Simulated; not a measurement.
**BAs: the cell at several levels of theory**

An exercise on one series of results from a longer session: the logs are not shown, and one member is left open.

Code: an electronic-structure code. PAW datasets, plane waves, zero pressure. All values are calculated for a non-magnetic cell, which may be hypothetical.

### Starting point

The sheet's in-plane cell has a = 3.288 Å, b = 3.288 Å (γ = 120.0°), and its outermost atoms lie 0.40 Å apart along the normal. Around B lie 3 As at 1.94 Å; around As lie 3 B at 1.94 Å.

Structure file:

```xyz
2
Lattice="3.2877 0.0000 0.0000 -1.6439 2.8473 0.0000 0.0000 0.0000 16.0000" Properties=species:S:1:pos:R:3 pbc="T T F"
B     0.0000    1.8982    8.0000
As    1.6439    0.9491    8.4000
```
Periodic in the plane only; c spans the vacuum.

Set-up of the first run:

input.yaml

```yaml
crystal:
  lattice:
    - [3.2877297566, 0.0, 0.0]
    - [-1.6438648783, 2.84725749, 0.0]
    - [0.0, 0.0, 16.0]
  atoms:
    - { symbol: B, position: [0.3333333333, 0.6666666667, 0.5] }
    - { symbol: As, position: [0.6666666667, 0.3333333333, 0.525] }
  periodic: [true, true, false]
kpoints:
  mp_grid: { grid: [12, 12, 1] }
hamiltonian:
  xc: pbe
scf:
  occupations: { method: fermi_dirac, width: 0.02 }
relax:
  f_tol: 0.005
  cell: {}
```

Among the steps run: Relaxing with PBE; r2SCAN: cell and atoms; Relaxing with PBEsol; LDA: cell and atoms; Relaxation with HSE06.

One table of the session follows, with a row left open; its other results are not shown here.

```
 level  a (Å)  area (Å²/atom)
   PBE  3.383           4.957
r2SCAN  3.366           4.905
PBEsol  3.362           4.894
   LDA  3.337           4.822
 HSE06      ?               ?
```

Estimate the missing values for HSE06.

As computed: a (Å): 3.363; area (Å²/atom): 4.898. In the column «a (Å)» it lies between PBEsol (3.362) and r2SCAN (3.366).

From the start to the first minimum the area moved by +5.9 %. The area runs from LDA (least) to PBE (most), a spread of 2.8 %, or 1.4 % in length if all axes shared it alike. The meshes differ: PBE 12×12×1, r2SCAN 12×12×1, PBEsol 12×12×1, LDA 12×12×1, HSE06 6×6×1.

Caveats from the session: Warnings in the runs' records: band table not solved further, slab cell height set, structure snapped to symmetry.

Wall-clock times with 2 atoms in the input: LDA relaxation, 3.3 s; PBEsol relaxation, 3.7 s; r2SCAN relaxation, 15 s; PBE relaxation, 19 s; HSE06 relaxation, 85 s. They ran on one NVIDIA H100 GPU, with 2 threads of AMD EPYC 7R13 (Zen 3). This isn't a like-for-like benchmark. The hosts were shared, so the times are rough. The program was a development build.
